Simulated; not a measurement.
Computed with DFT PBE, scalar-relativistic, plane waves, PAW. Cutoff 420 eV, Γ-centred meshes of about 0.25 Å⁻¹ or finer for metals and 0.3 Å⁻¹ for insulators (2π included), Gaussian smearing. No spin polarisation.

Temperature and zero-point effects are left out.

Two relaxed structures of Ge₇As:

A.

```
Ge As
1.0
     4.08885    2.36070    6.80860
    -4.08885    2.36070    6.80860
     0.00000   -4.72140    6.80860
Ge As
14 2
Cartesian
  0.0000 0.0000 8.9511
  2.0314 -1.1728 8.0753
  2.0129 -1.1621 15.7755
  0.0000 2.3243 15.7755
  -2.0129 -1.1621 15.7755
  -2.0314 -1.1728 8.0753
  0.0000 2.3456 8.0753
  0.0000 -2.3243 4.6503
  2.0129 1.1621 4.6503
  -2.0129 1.1621 4.6503
  0.0000 -2.3456 12.3505
  0.0000 0.0000 11.4747
  2.0314 1.1728 12.3505
  -2.0314 1.1728 12.3505
  0.0000 0.0000 1.3404
  0.0000 0.0000 19.0854
```

B.

```
Ge As
1.0
     4.03703    0.00000    0.00000
    -2.01851    3.49617    0.00000
     0.00000    0.00000   27.00384
Ge As
14 2
Direct
  0.00000 0.00000 0.67556
  0.00000 0.00000 0.58324
  0.33333 0.66667 0.79899
  0.33333 0.66667 0.70652
  0.66667 0.33333 0.92259
  0.66667 0.33333 0.83020
  0.00000 0.00000 0.32444
  0.00000 0.00000 0.41676
  0.00000 0.00000 0.04618
  0.00000 0.00000 0.95382
  0.33333 0.66667 0.07741
  0.33333 0.66667 0.16980
  0.66667 0.33333 0.20101
  0.66667 0.33333 0.29348
  0.33333 0.66667 0.45582
  0.66667 0.33333 0.54419
```

**Question.** Which is lower in energy, and by how much?

**Answer.** B is lower, by 51 meV/atom. A has Ge and As ordered on diamond sites, space group R-3m (No. 166), 24.6 Å³/atom and no gap on its mesh; B has space group P-3m1 (No. 164), 23.8 Å³/atom and no gap. Counting Ge atoms around As (those within 1.25 times the shortest such distance or 1.15 times the sum of covalent radii), A and B both have As 3. A holds Ge–Ge bonds in all directions (shortest 2.49 Å); B holds Ge–Ge nets (shortest 2.48 Å). Both come from trial cells of a structure search.

Weakly bound directions are ill-defined at this level, which has no dispersion term (P-3m1), and this can change margins and order among such cells. The zero gap of P-3m1 may come from the functional, which often closes small gaps, or the cell may be a true semimetal. Cells relaxed within their symmetry can be saddle points.

Timing: of two of the runs behind this (PBE cell relaxation; inputs of 16 atoms), the shorter took 18 min of wall time and the longer 22 min, on one thread of Intel Xeon at 2.5 GHz (Skylake/Cascade Lake). Launch command: `dft run input.yaml --threads 1 --pin off --max-ram 2560MiB --backend cpu --events-out ev --progress --plain --runs-dir out`. The hosts were shared, and the program was a development build.
